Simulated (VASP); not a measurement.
# ZnH₂: screened Coulomb integrals of an active space by constrained RPA, by functional

ZnH₂, molecule in box, 3 atoms in the cell.

| Functional | Screened Coulomb integral, mean over all pairs of target states (eV) | Bare Coulomb integral, mean over all pairs (eV) | Screened exchange between different states, mean (eV) | Bare exchange between different states, mean (eV) | Time (s) |
|---|---|---|---|---|---|
| PBE | 6.54 | 7.17 | 0.23 | 0.29 | 83 |
| LDA | 6.66 | 7.32 | 0.25 | 0.31 | 51 |
| r2SCAN | 6.78 | 7.39 | 0.25 | 0.31 | 182 |

## Input of the first row

INCAR.step1:
```
SYSTEM = ZnH2
ENCUT    = 420            ! plane-wave cutoff, eV
PREC     = Accurate       ! precision mode
ISMEAR   = -1             ! smearing method
SIGMA    = 0.02           ! smearing width, eV
LASPH    = .True.         ! aspherical terms in the spheres
EDIFF    = 1E-7           ! SCF threshold, eV
GGA      = PE             ! functional
ALGO     = Normal         ! electronic algorithm
NELM     = 150            ! most SCF steps
LWAVE    = .True.         ! write WAVECAR
LCHARG   = .False.        ! write CHGCAR
```

INCAR.step2, as INCAR.step1 but for:
```
- NELM = 150
+ NELM = 40
+ NELMIN = 12
+ NBANDS = 363
+ LOPTICS = .True.
```

INCAR.step3:
```
SYSTEM = ZnH2
ENCUT    = 420            ! plane-wave cutoff, eV
PREC     = Accurate       ! precision mode
ISMEAR   = -1             ! smearing method
SIGMA    = 0.02           ! smearing width, eV
LASPH    = .True.         ! aspherical terms in the spheres
GGA      = PE             ! functional
ALGO     = CRPA           ! electronic algorithm
NBANDS   = 368            ! bands
ENCUTGW  = 80             ! cutoff of the response function
PRECFOCK = Fast         
LOCALIZED_BASIS= BLOCH        
LWAVE    = .False.        ! write WAVECAR
LCHARG   = .False.        ! write CHGCAR
NCRPA_BANDS= 7 8 9        
NTARGET_STATES= 7 8 9         
```

KPOINTS:
```
k-points
0
Gamma
  1 1 1
```

POSCAR:
```
ZnH2
1.0
   10.1900000000      0.0000000000      0.0000000000
    0.0000000000     11.6900000000      0.0000000000
    0.0000000000      0.0000000000      9.9400000000
Zn H
1 2
Direct
    0.4999950900      0.5000000000      0.5000050300
    0.5583169800      0.6151240400      0.5472786700
    0.4416830200      0.3848759600      0.4527213300
```

Commands (each step's output is kept before the next begins):
```
cat potpaw_PBE.64/Zn_GW/POTCAR potpaw_PBE.64/H_GW/POTCAR > POTCAR
cp INCAR.step1 INCAR
mpirun -np 8 vasp_std > vasp.out
cp INCAR.step2 INCAR
mpirun -np 8 vasp_std > vasp.out
cp INCAR.step3 INCAR
mpirun -np 8 vasp_std > vasp.out
```

Changes of the last row against the first:
```
(all steps)
- GGA = PE
+ METAGGA = R2SCAN
+ LMIXTAU = True
```

VASP 6.6.1 took 83 s on 8 cores (Intel Xeon Platinum 8488C (Sapphire Rapids)), a shared host.
